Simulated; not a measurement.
input.yaml

```yaml
crystal:
  lattice:
    - [0.0, 2.7256136203, 2.7256136203]
    - [2.7256136203, 0.0, 2.7256136203]
    - [2.7256136203, 2.7256136203, 0.0]
  atoms:
    - { symbol: Pd, position: [0.125, 0.125, 0.125] }
    - { symbol: Pd, position: [0.875, 0.875, 0.875] }
hamiltonian:
  xc: pbesol
  pseudopotentials:
    kind: paw
    paw:
      Pd: "pseudopotentials/Pd.paw"
basis:
  ecutwfc: 420
  fft_grid_basis: typed
kpoints:
  mp_grid: { grid: [11, 11, 11], shift: [0, 0, 0] }
magnetization:
  spin_polarized: false
scf:
  occupations: { method: fermi_dirac, width: 0.1 }
  lower_state_search: "off"
output:
  stress: true
  write_density: true
  write_potential: true
  elf: true
  volumetric_format: npy
```

and its output:

```
Warning: the record states the generating functional pbe (its physics header spells it `PBE`), which answers neither for hamiltonian.xc's functional nor for the pbesol family's — results may be inconsistent (PPs are generated against a specific XC)
Engine: dft, aarch64-unknown-linux-gnu
Pseudopotentials: kind: paw
Pseudopotential: Pd, paw, valence charge 18, recommended cutoff 420 eV (normal) 
Functional definition: PBEsol
  exchange = pbesol_x
  correlation = pbesol_c
Crystal: 2 atoms, lattice volume = 40.497 Å³
Basis set: ecut = 420 eV, 749 PW (Γ)
Bands: 22, of which v1, the nominal top of the filled ones, is band 18 counted from 1 (17 counted from 0)
Symmetry: 48 space group operations
Space group: Fd-3m (ITA 227), of the structure as read, at distance tolerance 3.4e-5 Å
k-points: 56 of 1331
Non-local potential: Pd, projectors of the file, l = 0: 2, l = 1: 2, l = 2: 2, l = 3: 1
PAW form: soft (Blöchl's): semilocal exchange-correlation on the pseudo side does not see the compensation charge
PAW frozen core: Pd, regenerated for the run's functional, and the local potential with it (the file was generated under x = pbe(κ = 0.804, μ = 0.2195149727645171), c = pbe(β = 0.06672455060314922))
PAW one-centre angular grid: Pd, 590 points (default); XC on 64 Gauss nodes
Initial density: superposition of atomic densities (neutral atoms: chi_scale 0, normalization atom), corrected by the library's trained network
Initial wavefunctions: pseudopotential atomic-orbital guess
Functional: x = pbesol(κ = 0.804, μ = 0.12345679012345678), c = pbesol(β = 0.046)
SCF iter   1: F=—  HF=-13810.475362 eV  |F-HF|=—  |Δ(HF+E_count)|=         —  Δρ=1.38e-2  dr2=5.33e-2  ethr=1.77e-3  ⟨swp⟩=5.3  Hψ=5463  notcnv=0
SCF iter   2: F=—  HF=-13810.469808 eV  |F-HF|=—  |Δ(HF+E_count)|=   5.55e-3  Δρ=9.61e-3  dr2=2.90e-2  ethr=1.48e-4  ⟨swp⟩=2.3  Hψ=2556  notcnv=0
SCF iter   3: F=—  HF=-13810.462885 eV  |F-HF|=—  |Δ(HF+E_count)|=   6.92e-3  Δρ=1.49e-3  dr2=1.02e-3  ethr=8.06e-5  ⟨swp⟩=2.0  Hψ=1935  notcnv=0
SCF iter   4: F=—  HF=-13810.462673 eV  |F-HF|=—  |Δ(HF+E_count)|=   2.13e-4  Δρ=2.36e-4  dr2=3.34e-5  ethr=2.84e-6  ⟨swp⟩=2.4  Hψ=1813  notcnv=0
SCF iter   5: F=—  HF=-13810.462670 eV  |F-HF|=—  |Δ(HF+E_count)|=   2.32e-6  Δρ=1.82e-5  dr2=5.72e-8  ethr=9.28e-8  ⟨swp⟩=2.0  Hψ=1763  notcnv=0
SCF iter   6: F=-13810.462670 eV  HF=-13810.462670 eV  |F-HF|=2.84e-10  |Δ(HF+E_count)|=   5.22e-8  Δρ=2.82e-6  dr2=1.75e-9  ethr=1.59e-10  ⟨swp⟩=5.1  Hψ=7433  notcnv=0
SCF 1 converged in 6 iterations: F = -13810.462670 eV  dr2 = 1.75e-9
SCF converged after 6 iterations
Free energy (F): -13810.462670 eV
Harris-Foulkes:  -13810.462670 eV  (|F-HF|=2.84e-10)
Internal energy: -13810.304168 eV  (E = F + TS)
E sigma→0 (E₀):  -13810.383419 eV
Entropy (-TS):   -0.158502 eV (-79.251 meV/atom)
Fermi energy:    13.179332 eV
--- Per-component energies (eV) ---
  E_band       = -523.546788
  E_kinetic    = 1031.689144
  E_local      = -5020.910545  (includes V_loc(G=0)·N_el)
  E_nonlocal   = 439.906501
  E_hartree    = 2054.549259
  E_xc         = -334.392218
  E_vxc        = -421.005705  (∫ρ·V_xc dr)
  E_paw        = -7371.408974  (= ΣΔE_a)
  E_vpaw       = -662.322674  (= ΣTr[D̂ρ^β])
  E_aug_tail   = 0.000406  (compensation charges beyond the density's cutoff)
  E_ewald      = -4610.342789
  E_core_change = 0.605048  (= ΣΔE_core)
  E_smearing   = -0.158502  (= −TS)
  E_closure    = 0.000000  (closes the sum)
  Σ components = -13810.462670   (vs F -13810.462670, Δ=0.00e0)
--- Stress (GPa, compression-positive) ---
       14.921409      -0.000000       0.000000
       -0.000000      14.921409       0.000000
        0.000000       0.000000      14.921409
  P = ⅓ Tr σ = 14.9214 GPa (149.214 kbar)
--- Band table (eV; the first three rows and the last of 56) ---
  k-point 0: bands = ["-71.3457", "-71.0940", "-37.2589", "-37.2589", "-37.2589", "-36.7388", "-36.7388", "-36.7388", "7.5754", "8.8027", "8.8027", "9.0616", "9.0616", "9.0616", "11.4316", "11.4316", "11.4316", "13.0162", "13.0162", "26.1090", "26.1090", "26.1090"]
  k-point 1: bands = ["-71.3420", "-71.0978", "-37.2634", "-37.2634", "-37.2572", "-36.7409", "-36.7342", "-36.7342", "7.7154", "8.7110", "8.7110", "9.0639", "9.1934", "9.1934", "11.3643", "11.4142", "11.4142", "13.0169", "13.0169", "23.7423", "25.3359", "25.3359"]
  k-point 2: bands = ["-71.3312", "-71.1087", "-37.2752", "-37.2752", "-37.2527", "-36.7466", "-36.7222", "-36.7222", "8.0982", "8.6229", "8.6229", "9.0913", "9.3681", "9.3681", "11.2090", "11.4020", "11.4020", "13.0075", "13.0075", "21.2366", "24.4181", "24.4181"]
  k-point 55: bands = ["-71.2320", "-71.2086", "-37.3692", "-37.3575", "-37.0364", "-36.9656", "-36.6397", "-36.6290", "8.1860", "8.2784", "9.3689", "9.6398", "10.1123", "10.4482", "10.6454", "10.9230", "13.2597", "13.3116", "15.2330", "15.7890", "16.3724", "17.6528"]
```

The PBEsol equation of state behind this (2 atoms in its input) took 1.8 s of wall time on 2 threads of Arm Neoverse V1. The host was shared, and the program was a development build.
